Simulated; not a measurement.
**Computed properties of Al3InN4 (ordering on wurtzite)**

All numbers come from a PAW code. The cell comes from a prototype generator: it can be a known phase or a hypothetical one. No magnetic order is allowed.

The cell is Al3InN4 as one 8-atom ordering (P3m1) on the wurtzite lattice; cell and atoms were relaxed with r2SCAN. The symmetry is P3m1 (No. 156, trigonal); a = 3.203 Å, c = 10.466 Å in the conventional setting, 11.63 Å³ an atom. Al is surrounded by 4 N at 1.89–1.93 Å; Al is surrounded by 4 N at 1.87–1.94 Å; Al is surrounded by 4 N at 1.89–1.94 Å; In is surrounded by 4 N at 2.07–2.19 Å; N is surrounded by 4 Al at 1.89–1.94 Å; N is surrounded by 1 Al at 1.87 Å and 3 In at 2.07 Å; N is surrounded by 3 Al at 1.93 Å and 1 In at 2.19 Å.

```
Al In N
1.0
     3.20346    0.00000    0.00000
    -1.60173    2.77428    0.00000
     0.00000    0.00000   10.46570
Al In N
3 1 4
Cartesian
  0.0000 1.8495 0.1526
  0.0000 1.8495 5.0741
  1.6017 0.9248 2.6162
  1.6017 0.9248 7.8643
  0.0000 1.8495 2.0399
  0.0000 1.8495 6.9416
  1.6017 0.9248 4.5017
  1.6017 0.9248 10.0559
```

On this one geometry the levels give:
```csv
level,k mesh,gap (eV),kind,edges,least direct gap (eV),rough cost
PBE,12×12×4,1.45,direct,Γ,1.45,23 core-seconds
PBE+SOC,12×12×4,1.45,direct,Γ,1.45,110 core-seconds
r2SCAN,12×12×4,1.84,direct,Γ,1.84,40 core-seconds
HSE06,6×6×2,2.60,direct,Γ,2.60,3 core-minutes
PBE0,6×6×2,3.31,direct,Γ,3.31,3 core-minutes
```
PBE: smearing of 0.02 eV; the others have fixed occupations.
Wave cutoffs: 420 eV, 500 eV (r2SCAN).
Costs come from shared machines and give only the order; PBE's includes the band path. The runs had 4 threads of AMD EPYC 7B13 (Zen 3), on a shared host.

With HSE06 the gap is 2.60 eV and direct, at Γ. Spin-orbit coupling changes the PBE gap by 0.00 eV, to 1.45 eV.

r2SCAN covers 34 % of the step from PBE to HSE06, while HSE06 needs about 5 times r2SCAN's cost (on a coarser mesh). For gaps to 0.1 eV, spin-orbit coupling (up to 0.01 eV here) can be left out. All these functionals give a gap of the same kind, direct.

r2SCAN (ground state on 9×9×2): The clamped-ion dielectric constant comes out as 4.79 along x and y, 5.08 along z. Born charges, averaged over directions: Al +2.51 to +2.75, In +2.58, N -2.72 to -2.51 e.

Only the levels marked +SOC include spin-orbit coupling.

The meshes of the hybrids are coarse, so their gaps aren't converged to the digits shown.
